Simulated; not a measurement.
Input

```yaml
crystal:
  lattice:
    - [0.0, 1.7149289899, 1.7149289899]
    - [1.7149289899, 0.0, 1.7149289899]
    - [1.7149289899, 1.7149289899, 0.0]
  atoms:
    - { symbol: Mn, position: [0.0, 0.0, 0.0] }
hamiltonian:
  xc: lda
  pseudopotentials:
    kind: paw
    paw:
      Mn: "pseudopotentials/Mn.paw"
basis:
  ecutwfc: 420
  fft_grid_basis: typed
kpoints:
  mp_grid: { grid: [26, 26, 26], shift: [0, 0, 0] }
magnetization:
  spin_polarized: false
scf:
  occupations: { method: fermi_dirac, width: 0.1 }
```

and its output:

```
Warning: the record states the generating functional pbe (its physics header spells it `PBE`), which answers neither for hamiltonian.xc's functional nor for the lda family's — results may be inconsistent (PPs are generated against a specific XC)
Engine: dft, aarch64-unknown-linux-gnu
Pseudopotentials: kind: paw
Pseudopotential: Mn, paw, valence charge 15, recommended cutoff 420 eV (normal) 
Functional definition: SPW92
  exchange = slater_x
  correlation = pw_c
Crystal: 1 atoms, lattice volume = 10.087 Å³
Basis set: ecut = 420 eV, 181 PW (Γ)
Bands: 12, of which v1, the nominal top of the filled ones, is band 8 counted from 1 (7 counted from 0)
Symmetry: 48 space group operations
Space group: Fm-3m (ITA 225), of the structure as read, at distance tolerance 2.2e-5 Å
k-points: 511 of 17576
Non-local potential: Mn, projectors of the file, l = 0: 3, l = 1: 2, l = 2: 3, l = 3: 1
PAW form: soft (Blöchl's): semilocal exchange-correlation on the pseudo side does not see the compensation charge
PAW frozen core: Mn, regenerated for the run's functional, and the local potential with it (the file was generated under x = pbe(κ = 0.804, μ = 0.2195149727645171), c = pbe(β = 0.06672455060314922))
PAW one-centre angular grid: Mn, 590 points (default); XC on 64 Gauss nodes
Initial density: superposition of atomic densities (neutral atoms: chi_scale 0, normalization atom), corrected by the library's trained network
Initial wavefunctions: pseudopotential atomic-orbital guess
Functional: x = slater, c = lda
SCF iter   1: F=—  HF=-3841.323642 eV  |F-HF|=—  |Δ(HF+E_count)|=         —  Δρ=2.11e-2  dr2=2.16e-2  ethr=1.77e-3  ⟨swp⟩=4.3  Hψ=29868  notcnv=0
SCF iter   2: F=—  HF=-3841.321162 eV  |F-HF|=—  |Δ(HF+E_count)|=   2.48e-3  Δρ=1.14e-2  dr2=8.81e-3  ethr=1.44e-4  ⟨swp⟩=2.9  Hψ=15948  notcnv=0
SCF iter   3: F=—  HF=-3841.318521 eV  |F-HF|=—  |Δ(HF+E_count)|=   2.64e-3  Δρ=3.54e-3  dr2=3.45e-4  ethr=5.87e-5  ⟨swp⟩=2.6  Hψ=11066  notcnv=0
SCF iter   4: F=—  HF=-3841.318493 eV  |F-HF|=—  |Δ(HF+E_count)|=   2.81e-5  Δρ=4.29e-4  dr2=7.18e-6  ethr=2.30e-6  ⟨swp⟩=1.0  Hψ=6158  notcnv=0
SCF iter   5: F=—  HF=-3841.318491 eV  |F-HF|=—  |Δ(HF+E_count)|=   1.54e-6  Δρ=3.85e-5  dr2=7.24e-8  ethr=4.79e-8  ⟨swp⟩=2.1  Hψ=9260  notcnv=0
SCF iter   6: F=-3841.318491 eV  HF=-3841.318491 eV  |F-HF|=3.55e-11  |Δ(HF+E_count)|=   1.74e-9  Δρ=2.23e-6  dr2=2.20e-10  ethr=4.82e-10  ⟨swp⟩=1.5  Hψ=16572  notcnv=0
SCF 1 converged in 6 iterations: F = -3841.318491 eV  dr2 = 2.20e-10
SCF converged after 6 iterations
Free energy (F): -3841.318491 eV
Harris-Foulkes:  -3841.318491 eV  (|F-HF|=3.55e-11)
Internal energy: -3841.272341 eV  (E = F + TS)
E sigma→0 (E₀):  -3841.295416 eV
Entropy (-TS):   -0.046150 eV (-46.150 meV/atom)
Fermi energy:    21.493854 eV
--- Per-component energies (eV) ---
  E_band       = -137.583943
  E_kinetic    = 311.001067
  E_local      = -1499.085110  (includes V_loc(G=0)·N_el)
  E_nonlocal   = 240.645536
  E_hartree    = 626.015347
  E_xc         = -116.183797
  E_vxc        = -149.582691  (∫ρ·V_xc dr)
  E_paw        = -1238.567917  (= ΣΔE_a)
  E_vpaw       = -292.594151  (= ΣTr[D̂ρ^β])
  E_aug_tail   = -0.000009  (compensation charges beyond the density's cutoff)
  E_ewald      = -2165.481411
  E_core_change = 0.383953  (= ΣΔE_core)
  E_smearing   = -0.046150  (= −TS)
  E_closure    = -0.000000  (closes the sum)
  Σ components = -3841.318491   (vs F -3841.318491, Δ=0.00e0)
```

The run behind this needed 1.7 s of wall time on 2 threads (processor not recorded). The program was a development build.
